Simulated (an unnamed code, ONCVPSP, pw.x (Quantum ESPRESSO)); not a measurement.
# Equation-of-state test of one ONCV potential (Pt)

ONCVPSP 4.0.1.1 (patched build) input, shortened (lines: element, Z, core and valence counts, functional; n l f; lmax; l rc ep ncon nbas qcut; lloc lpopt rc5 dvloc0; l nproj debl; icmod fcfact rcfact), PBE, scalar-relativistic:

```
  Pt 78.00   10    4        4      upf
    1    0    2.00
    2    0    2.00
    2    1    6.00
    3    0    2.00
    3    1    6.00
    3    2   10.00
    4    0    2.00
    4    1    6.00
    4    2   10.00
    4    3   14.00
    5    0    2.00
    5    1    6.00
    5    2    9.00
    6    0    1.00
    2
    0    1.70    0.00    5    9    8.50
    1    1.85    0.00    3    8    6.20
    2    2.30    0.00    5   10    6.80
    4    4    1.40    4.00
    0    2    2.20
    1    3    2.20
    2    2    0.50
    3    3.25    1.40
```

Atomic tests: cutoffs needed: 26 Ha and 30 Ha (the cutoffs (Ha) at which the residual kinetic energy of the hardest occupied pseudo-wave falls to 1 and 0.1 mHa per electron); ghost test: no bound ghost flagged; no localised positive-energy state flagged; largest excitation error: -5.9 meV (all-electron minus pseudo) for 5s2 5p6 5d8 6s0, out of 4 test configurations.

Crystal test: sc Pt in pw.x 7.5, no spin, 12³ k-points, Fermi–Dirac smearing 0.01 Ry, cutoffs 70/280 Ry. The reference is all-electron LAPW (unnamed code) with the same functional, mesh and smearing; V0 and B0 come from Birch–Murnaghan fits to the pressures at five volumes. Errors are pseudo minus all-electron; Δ is the rms difference of the E(V) curves that follow from these fits, minima aligned, over ±6 % about the mean V0. Mesh and smearing are coarse, so the numbers serve the comparison and aren't converged zero-temperature values; the lattice is a test structure that the element need not adopt.

All-electron: a0 = 2.626 Å (V0 = 18.11 Å³/atom), B0 = 184.3 GPa.

**Question.** How far does the potential miss the all-electron equation of state?

**Answer.** mean pressure error (GPa): -0.62; a0 (Å): 2.623; a0 error (%): -0.11; B0 error (%): +0.9; Δ (meV/atom): 2.5.

| V (Å³/atom) | P all-electron (GPa) | P pseudo (GPa) |
| --- | --- | --- |
| 17.283 | 9.80 | 9.09 |
| 17.738 | 4.08 | 3.41 |
| 18.193 | -0.80 | -1.43 |
| 18.648 | -4.96 | -5.54 |
| 19.103 | -8.49 | -9.03 |

**Question.** At the middle volume, how do free energy and pressure move when the wave cutoff is lowered (ecutrho kept at four times it)?

**Answer.**

```
cutoff (Ry)  shift of F (meV/atom)  shift of P (GPa)
         32                +3667.5           -113.48
         42                 +654.2            -29.20
         56                  +31.0             -2.61
```

The run at the middle volume (84 k-points, 8 iterations) took about 34 s on one core of a shared host (Neoverse-N1, 64 threads, 124 GiB, load 54).
